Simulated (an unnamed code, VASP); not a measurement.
One calculation of Mn, two programs

```
Mn
1.0
     1.23524    0.71316    4.05607
    -1.23524    0.71316    4.05607
     0.00000   -1.42633    4.05607
Mn
2
Direct
  0.24999 0.24999 0.24999
  0.75001 0.75001 0.75001
```

Alike in both runs: functional PBE; k mesh 6 × 6 × 6; occupations gaussian, width 0.1 eV; no spin polarisation.

The unnamed code relaxed the structure, and its values are those at the end. VASP's run is a single point on that final structure, the one shown.

|  | VASP | unnamed code |
| --- | --- | --- |
| version | VASP 6.6.1 | unnamed code |
| potentials or method | VASP PAW PBE potentials, release 64 (Mn_pv) | scalar-relativistic, plane waves, PAW |
| plane-wave cutoff (eV) | 520 | 420 |
| valence electrons in the cell | 26 | 30 |

```tsv
	VASP	unnamed code	unnamed code less VASP
gap on the k mesh at the Fermi level (eV)	none	none	-
pressure (GPa)	0.0	0.0	0.00
```

A gap of «none» marks a metal or a gap that the smearing closes. The two sets of potentials don't hold the same shells in valence.

Caveats: the k mesh is coarse (spacing up to 0.50 Å⁻¹), so the values aren't converged; the run has no spin polarisation. Spin polarisation is off, so any magnetic state and its effect on volume and gap are missing.
